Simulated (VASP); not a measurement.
A run of VASP 6.6.1:

INCAR

```
SYSTEM = ZrP
ALGO     = Normal         ! electronic algorithm
EDIFF    = 1E-7           ! SCF threshold, eV
ENCUT    = 520            ! plane-wave cutoff, eV
GGA      = PE             ! functional
ISIF     = 2              ! what is computed and relaxed
ISMEAR   = -1             ! smearing method
ISPIN    = 2              ! spin polarisation
LASPH    = .TRUE.         ! aspherical terms in the spheres
LCHARG   = .TRUE.         ! write CHGCAR
LELF     = .TRUE.         ! ELF
LMAXMIX  = 4              ! l up to which the mixer works
LORBIT   = 11             ! projections on sites
LREAL    = .FALSE.        ! projectors in reciprocal space
LVHAR    = .TRUE.       
LWAVE    = .FALSE.        ! write WAVECAR
MAGMOM   = 0.2 0.2 0.2 0.2 ! initial moments
NBANDS   = 29             ! bands
NELM     = 150            ! most SCF steps
PREC     = Accurate       ! precision mode
SIGMA    = 0.05           ! smearing width, eV
```

KPOINTS

```
k-points
0
G
  4 4 3
  0 0 0
```

Contents of POSCAR:

```
ZrP
1.0
    3.9441580000      0.9035460000     -0.2300060000
   -0.1456380000      4.1040240000      0.1604010000
   -0.7589860000     -0.9048490000      4.8673720000
Zr P
2 2
Direct
    0.2598715043      0.6283535128      0.9202239881
    0.7291382580      0.3313463414      0.4119099361
    0.7131024226      0.0918366861      0.8925299195
    0.3143830922      0.8914933214      0.4124849256
```

Potentials or basis: VASP PAW PBE potentials, release 64 (Zr_sv, P).

Launch:

```sh
$ cat potpaw_PBE.64/Zr_sv/POTCAR potpaw_PBE.64/P/POTCAR > POTCAR
$ mpirun -np 1 vasp_std > vasp.out
```

Hardware: 1 thread of Intel(R) Xeon(R) 6975P-C (Granite Rapids), with other jobs on the host.

Problem. How long does it take, and how much memory?

Solution. It took 63 s on 1 thread of Intel(R) Xeon(R) 6975P-C (Granite Rapids) (shared host), peak memory 0.25 GiB. Counts: scf iterations 19, k points 26.
